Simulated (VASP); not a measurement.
**Ti2C: relaxation of cell and atoms with PBE**

The system is Ti2C.

```
Ti C
1.0
     0.00000    4.31937    4.31937
     4.31937    0.00000    4.31937
     4.31937    4.31937    0.00000
Ti C
8 4
Direct
  0.38121 0.38121 0.38121
  0.38121 0.85637 0.38121
  0.38121 0.38121 0.85637
  0.86879 0.86879 0.39363
  0.86879 0.39363 0.86879
  0.85637 0.38121 0.38121
  0.86879 0.86879 0.86879
  0.39363 0.86879 0.86879
  0.62500 0.12500 0.62500
  0.62500 0.62500 0.12500
  0.12500 0.62500 0.62500
  0.62500 0.62500 0.62500
```

The cell was built by a generator and needn't be a form met in nature.

```json
{
 "Program": "VASP 6.6.1",
 "Task": "relaxation of cell and atoms",
 "Functional": "PBE",
 "Potentials or basis": "VASP PAW PBE potentials, release 64 (Ti_sv, C)",
 "Cutoff": "520 eV",
 "k mesh": "6 × 6 × 6",
 "Occupations": "gaussian, width 0.1 eV",
 "Spin": "no spin polarisation",
 "Further INCAR settings": "ALGO = Normal; EDIFF = 1e-07; IBRION = 2; POTIM = 0.3; EDIFFG = -0.005; NSW = 60; ISIF = 3"
}
```

```yaml
Relaxed_volume: 13.42 Å³/atom
Relaxed_cell: a = 6.107 Å, b = 6.107 Å, c = 6.107 Å, α = 60.00°, β = 60.00°, γ = 60.00°
Space_group_after_relaxing_to_0.05_Å: Fd-3m (No. 227)
Energy_gained_by_relaxing: 0.0 meV/atom
Ionic_steps: 5
Pressure_after_relaxing: 0.0 GPa
Band_gap_on_the_k_mesh: none (metal or under the smearing width)
```

Final structure:
```yaml
crystal:
  lattice:
    - [0.00000, 4.31861, 4.31861]
    - [4.31861, 0.00000, 4.31861]
    - [4.31861, 4.31861, 0.00000]
  atoms:
    - { symbol: Ti, position: [0.38118, 0.38118, 0.38118] }
    - { symbol: Ti, position: [0.38118, 0.85645, 0.38118] }
    - { symbol: Ti, position: [0.38118, 0.38118, 0.85645] }
    - { symbol: Ti, position: [0.86882, 0.86882, 0.39355] }
    - { symbol: Ti, position: [0.86882, 0.39355, 0.86882] }
    - { symbol: Ti, position: [0.85645, 0.38118, 0.38118] }
    - { symbol: Ti, position: [0.86882, 0.86882, 0.86882] }
    - { symbol: Ti, position: [0.39355, 0.86882, 0.86882] }
    - { symbol: C, position: [0.62500, 0.12500, 0.62500] }
    - { symbol: C, position: [0.62500, 0.62500, 0.12500] }
    - { symbol: C, position: [0.12500, 0.62500, 0.62500] }
    - { symbol: C, position: [0.62500, 0.62500, 0.62500] }
```

Levels at points of the mesh, in eV from the Fermi level:
```tsv
k point	band 52	band 53	band 54	band 55	band 56	band 57	band 58	band 59	band 60	band 61
(0.00, 0.00, 0.00)	-1.53	-0.68	-0.68	-0.68	0.26	0.72	0.72	0.72	1.13	1.13
(0.50, 0.00, 0.00)	-0.83	-0.81	-0.68	-0.68	-0.25	0.34	0.75	0.75	0.77	0.77
(0.50, 0.50, 0.00)	-0.74	-0.60	-0.60	-0.47	-0.47	0.35	0.35	0.47	0.47	0.64
```

Wall time 2.4 min on 4 MPI ranks on AMD EPYC 9R45 96-Core Processor (Zen 5), on a shared host, peak memory 0.38 GiB a rank.
